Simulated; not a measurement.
**EuN (rocksalt structure)**

Level of theory: DFT, PBE+U (U_eff = 2 eV on Eu 4f), scalar-relativistic, collinear spin; plane waves to 420 eV with PAW datasets, 10×10×10 k-mesh, Gaussian smearing of 0.05 eV; PAW files: the program's generated set soft_2.

```cif
data_structure
_symmetry_space_group_name_H-M 'P 1'
_symmetry_Int_Tables_number 1
_cell_length_a 3.5578
_cell_length_b 3.5578
_cell_length_c 3.5578
_cell_angle_alpha 60.000
_cell_angle_beta 60.000
_cell_angle_gamma 60.000
_cell_volume 31.85
loop_
_atom_site_label
_atom_site_type_symbol
_atom_site_fract_x
_atom_site_fract_y
_atom_site_fract_z
_atom_site_occupancy
Eu1 Eu 0.50000 0.50000 0.50000 1
N1 N 0.00000 0.00000 0.00000 1
```

The start was a prototype's sites filled with these elements; the Crystallography Open Database holds the compound in this structure.

Magnetic state: ferromagnetic, site spin moments Eu 6.17; N -0.39 μB.

The pressure at this geometry is 2.7 GPa.

Which orbitals carry the states at the Fermi level, and how many states are there?

Within 0.1 eV of it: Eu 4f 77 %, N 2p 13 %, Eu 5d 9 % (shares among the projected shells). The density of states at the Fermi level is about 2.4 states/eV per cell, averaged over 0.3 eV.

Density of states (tetrahedra, averaged over 0.4 eV; states/eV per cell of 2 atoms; energy in eV from the Fermi level; projections on Löwdin-orthogonalised atomic orbitals, summed over sites):

| E | total | Eu 4f up | N 2p | Eu 5d up | Eu 5d down | Eu 4f down |
| --- | --- | --- | --- | --- | --- | --- |
| -3.65 | 0.0 | 0.0 | 0.0 | 0.0 | 0.0 | 0.0 |
| -3.25 | 0.2 | 0.0 | 0.1 | 0.1 | 0.0 | 0.0 |
| -2.85 | 1.0 | 0.1 | 0.5 | 0.2 | 0.1 | 0.0 |
| -2.45 | 1.8 | 0.3 | 0.9 | 0.2 | 0.2 | 0.0 |
| -2.05 | 2.3 | 0.9 | 1.0 | 0.1 | 0.2 | 0.0 |
| -1.65 | 6.6 | 3.7 | 2.0 | 0.3 | 0.3 | 0.0 |
| -1.25 | 10.4 | 8.2 | 1.5 | 0.2 | 0.3 | 0.0 |
| -0.85 | 4.4 | 1.2 | 2.3 | 0.4 | 0.3 | 0.1 |
| -0.45 | 2.4 | 0.8 | 1.1 | 0.3 | 0.1 | 0.0 |
| -0.05 | 2.0 | 1.4 | 0.3 | 0.2 | 0.0 | 0.0 |
| 0.35 | 1.0 | 0.6 | 0.3 | 0.2 | 0.0 | 0.0 |
| 0.75 | 0.4 | 0.1 | 0.2 | 0.0 | 0.0 | 0.0 |
| 1.15 | 0.1 | 0.0 | 0.0 | 0.0 | 0.0 | 0.0 |
| 1.55 | 0.2 | 0.0 | 0.0 | 0.1 | 0.1 | 0.0 |
| 1.95 | 0.3 | 0.0 | 0.1 | 0.1 | 0.1 | 0.0 |
| 2.35 | 0.4 | 0.0 | 0.1 | 0.1 | 0.1 | 0.0 |
| 2.75 | 0.5 | 0.0 | 0.1 | 0.2 | 0.2 | 0.0 |
| 3.15 | 0.7 | 0.0 | 0.1 | 0.2 | 0.2 | 0.1 |
| 3.55 | 1.0 | 0.0 | 0.1 | 0.3 | 0.3 | 0.2 |

Formal charges Eu³⁺, N³⁻ leave Eu³⁺ with an open 4f⁶ shell. The run still finds no gap: within 0.1 eV of the Fermi level the projected states are 77 % Eu 4f, 13 % N 2p.

Open d and f shells can converge to several self-consistent states; this is the one that the run reached. No spin–orbit coupling, a notable omission for heavy elements. The order of the orbitals lowers the symmetry, along an axis that is one of several equivalent ones. Site moments are of spin, integrated over atomic spheres. For an f⁶ shell, the formal count of Eu here, Hund's rules give L = S = 3 and J = 0, a non-magnetic ion. Spin-polarised DFT, with or without U, favours a large spin moment instead, a known failure, so moments and magnetic energies here aren't predictions.

Of two timed runs behind this (inputs of 2 atoms), the shorter took 10 s of wall time and the longer 23 s, on 2 threads of Arm Neoverse V1. For example: PBE+U single point, 10 s. Launch command: `dft run input.yaml --threads 2 --pin off --max-ram 2662MiB --backend cpu --events-out ev --progress --plain --runs-dir out`. The hosts were shared, so the times are rough. The program was a development build.
